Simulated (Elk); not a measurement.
Fractional nuclear charges stand for the mean of neighbouring elements (the virtual-crystal approximation); no such atom exists.

Elk 11.2.3 (with local patches), all-electron APW+lo, LDA, scalar-relativistic bands, R·Kmax = 7.5, lmax = 8, energies extrapolated to zero smearing, Fermi–Dirac smearing of 0.082 eV, spheres of 2.41 bohr, meshes bcc 17×17×17, fcc 17×17×17, hcp 16×16×9; all structures at 14.93 Å³/atom, hcp at c/a = 1.62. For eight real non-magnetic metals such differences agreed with a second LAPW code within 2 meV/atom on the same meshes, but the meshes themselves leave up to 10 meV/atom. N(EF) comes from the interpolated density of states. The volume was set, not relaxed.

```
structure  E − E(bcc, no spin) (meV/atom)  N(EF), interpolated DOS (states/eV/atom)
      bcc                             0.0                                      2.14
      fcc                           164.1                                      1.87
      hcp                           195.3                                      2.13
```

Task: Which nuclear charge gives this table?

Result: Z = 22.81, between Ti and V. Neighbours weren't tried against these numbers.

Run times: 3 timed runs behind this took 20 to 51 s of wall time each, on one thread of Arm Neoverse N1. Launch command: `OMP_NUM_THREADS=1 elk`. The hosts were shared with other jobs.
